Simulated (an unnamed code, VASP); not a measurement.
**One calculation of MoS2, two programs**

The input INCAR:

```
SYSTEM = MoS2
  ALGO = Fast
  DIPOL = 0.5 0.5 0.500
  EDIFF = 1E-6
  ENCUT = 520
  GGA = PE
  IDIPOL = 3
  ISIF = 2
  ISMEAR = 0
  ISPIN = 2
  IVDW = 12
  LASPH = .TRUE.
  LCHARG = .TRUE.
  LDIPOL = .TRUE.
  LELF = .TRUE.
  LMAXMIX = 4
  LORBIT = 11
  LREAL = .FALSE.
  LVACPOTAV = .TRUE.
  LVHAR = .TRUE.
  LWAVE = .FALSE.
  MAGMOM = 1 0 0
  NBANDS = 24
  NELM = 150
  PREC = Accurate
  SIGMA = 0.1
```

The input KPOINTS:

```
k-points
0
G
  6 6 1
  0 0 0
```

Contents of POSCAR:

```
MoS2
1.0
    3.3404782400      0.0000000000      0.0000000000
   -1.6702391200      2.8929390166      0.0000000000
    0.0000000000      0.0000000000     32.0000000000
Mo S
1 2
Direct
    0.0000000000      0.0000000000      0.5000000000
    0.3333333333      0.6666666667      0.5490017776
    0.3333333333      0.6666666667      0.4509982224
```

Input for the unnamed code:

```yaml
crystal:
  lattice:
    - [3.34047824, 0.0, 0.0]
    - [-1.67023912, 2.8929390166, 0.0]
    - [0.0, 0.0, 32.0]
  atoms:
    - { symbol: Mo, position: [0.0, 0.0, 0.5], spin: 1.0 }
    - { symbol: S, position: [0.3333333333, 0.6666666667, 0.5490017776] }
    - { symbol: S, position: [0.3333333333, 0.6666666667, 0.4509982224] }
  periodic: [true, true, false]
basis:
  ecutwfc: 420
kpoints:
  mp_grid: { grid: [6, 6, 1] }
hamiltonian:
  xc: pbe
  dispersion: d3bj
scf:
  occupations: { method: gaussian, width: 0.1 }
  lower_state_search: "off"
output:
  forces: true
  stress: true
  eigenvalues: true
  populations: true
magnetization:
  spin_polarized: true
```

The cell was built by a generator and needn't be a form met in nature.

Alike in both runs: task single point; functional PBE; dispersion D3(BJ); k mesh 6 × 6 × 1; occupations gaussian, width 0.1 eV; collinear spin.

|  | VASP | unnamed code |
| --- | --- | --- |
| version | VASP 6.6.1 | unnamed code |
| potentials or method | VASP PAW PBE potentials, release 64 (Mo_sv, S) | scalar-relativistic, plane waves, PAW |
| plane-wave cutoff (eV) | 520 | 420 |
| valence electrons in the cell | 26 | 26 |

|  | VASP | unnamed code | unnamed code less VASP |
| --- | --- | --- | --- |
| gap on the k mesh at the Fermi level (eV) | 0.97 | 0.96 | -0.010 |
| least direct gap on the mesh (eV) | 1.29 | 1.29 | -0.003 |
| rms of the force components (eV/Å) | 0.456 | 0.453 | -0.0032 |
| net moment per atom (μB) | 0.00 | 0.00 | 0.000 |

Atom by atom the forces differ by 0.003 eV/Å (rms over components). The unnamed code warned: «seeded_moment_not_kept».

Expect the measured gap to be larger: semilocal functionals such as PBE lack the derivative discontinuity.

Run times:

- unnamed code: 14 s of wall time on 1 thread of an Intel Xeon Platinum 8375C (Ice Lake), started by `dft run input.yaml --threads 1 --pin off --max-ram 3072MiB --backend cpu --events-out ev --progress --plain --runs-dir out`.

Each time is that of a single run on a shared host, so it is rough. A run may also have computed things that aren't shown. The unnamed code was a development build.
